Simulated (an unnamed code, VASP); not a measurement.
InH2N: VASP beside the unnamed code

```
In N H
1.0
     3.47334    0.00000    0.00000
    -1.73667    3.06939    0.00000
     0.00000    0.00000   32.00000
In N H
1 1 2
Direct
  0.33331 0.66661 0.51277
  0.66409 0.32818 0.48741
  0.33782 0.67563 0.56661
  0.66479 0.32957 0.45540
```

Change from the starting cell: strain along x -0.020, atoms relaxed.

Alike in both runs: functional PBE; dispersion D3(BJ); k mesh 9 × 9 × 1; occupations gaussian, width 0.02 eV; no spin polarisation.

The unnamed code relaxed the structure, and its values are those at the end. VASP's run is a single point on that final structure, the one shown.

|  | VASP | unnamed code |
| --- | --- | --- |
| version | VASP 6.6.1 | unnamed code |
| potentials or method | VASP PAW PBE potentials, release 64 (In_d, N, H) | scalar-relativistic, plane waves, PAW |
| plane-wave cutoff (eV) | 520 | 420 |
| valence electrons in the cell | 20 | 20 |

|  | VASP | unnamed code | unnamed code less VASP |
| --- | --- | --- | --- |
| gap on the k mesh at the Fermi level (eV) | 2.27 | 2.27 | -0.001 |
| least direct gap on the mesh (eV) | 2.27 | 2.27 | -0.001 |
| rms of the force components (eV/Å) | 0.016 | 0.002 | -0.0145 |

The functional is the same, so the differences come from potentials, cutoffs and numerics. The unnamed code warned: «stress_scf_threshold_loose».

Caveats: spin-orbit coupling is left out, which moves the levels of the heavy elements.
